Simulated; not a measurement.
The guess for ZnPd4F3 was made by a generator: random cell by space group and Wyckoff sites (P3m1, No. 156). Its size is a rough estimate.

```cif
data_structure
_symmetry_space_group_name_H-M 'P 1'
_symmetry_Int_Tables_number 1
_cell_length_a 4.3666
_cell_length_b 4.3666
_cell_length_c 8.0257
_cell_angle_alpha 90.000
_cell_angle_beta 90.000
_cell_angle_gamma 120.000
_cell_volume 132.53
loop_
_atom_site_label
_atom_site_type_symbol
_atom_site_fract_x
_atom_site_fract_y
_atom_site_fract_z
_atom_site_occupancy
Zn1 Zn 0.00000 0.00000 0.93824 1
Pd1 Pd 0.33333 0.66667 0.93514 1
Pd2 Pd 0.66667 0.33333 0.05426 1
Pd3 Pd 0.66667 0.33333 0.65657 1
Pd4 Pd 0.00000 0.00000 0.27830 1
F1 F 0.17868 0.82132 0.60096 1
F2 F 0.17868 0.35735 0.60096 1
F3 F 0.64265 0.82132 0.60096 1
```

All numbers below come from an electronic-structure code, DFT PBE, scalar-relativistic, plane waves, PAW. Cutoff 420 eV, Gaussian smearing, Γ-centred meshes. Cell and atoms relax first on a coarse mesh, the cell is then made exact in the group found at 0.06 to 0.08 Å, and last on a converged mesh; the steps can't lower the symmetry of their start. A test start found moments, so the last steps have collinear spin.

A guess keeps its type if space group and coordination stay and the shape of the cell changes little (axis ratios within about 15 %, angles within 6°); the volume may change.

**Question.** Does this structure survive the relaxation?

**Answer.** It doesn't keep its type. The symmetry stays P3m1 (No. 156). The volume per atom shrinks by 15.1 %, from 16.6 to 14.1 Å³. The shortest distance goes from 2.03 Å (F–F) to 2.02 Å (Zn–F). The ratio c/a of the conventional cell changes by a factor of 0.66. Counting neighbours within 15 % of an atom's shortest distance, the start has F 4, Pd 6/7, Zn 7 and the end F 1, Pd 4/6/9/11, Zn 3. In detail, at the end around Zn lie 3 F at 2.02 Å, 1 Pd at 2.40 Å and 9 Pd at 3.07–3.14 Å; around Pd on its first site lie 3 Pd at 2.74 Å, 3 Pd at 2.92 Å, 3 Zn at 3.08 Å and 6 F at 3.17–3.19 Å; around F lie 1 Zn at 2.02 Å, 4 F at 2.34–2.41 Å, 3 Pd at 2.35–2.38 Å and 2 Pd at 3.17–3.19 Å; 3 more sites not described.

```
CELL_PARAMETERS angstrom
4.74939 0.00000 0.00000
-2.37469 4.11309 0.00000
0.00000 0.00000 5.76076
ATOMIC_POSITIONS crystal
Zn 0.00000 0.00000 0.84871
Pd 0.33333 0.66667 0.09380
Pd 0.66667 0.33333 0.08957
Pd 0.66667 0.33333 0.58208
Pd 0.00000 0.00000 0.26581
F 0.16905 0.83095 0.59514
F 0.16905 0.33811 0.59514
F 0.66189 0.83095 0.59514
```

The last run used collinear spin, a 6×6×6 mesh for its 8-atom cell and Gaussian smearing of 0.10 eV. Another magnetic order may lie lower. Symmetry constrained the relaxation, so the result can be a saddle point. Another cell of the same search, in Cmmm, lies 61 meV/atom lower, so this cell isn't the stable form at this level.

In counts of neighbours, a slash parts the counts of unlike sites.

Wall time of the runs with 8 atoms in the input, where recorded: PBE single point, 41 s; PBE cell relaxation (3 runs), 86 s to 4.6 min each. They ran on one thread of Intel Xeon 6975P-C (Granite Rapids). Launch command: `dft run input.yaml --threads 1 --pin off --max-ram 2560MiB --backend cpu --events-out ev --progress --plain --runs-dir out`. Each time covers all that its run computed. The hosts were shared with other jobs. The program was a development build.
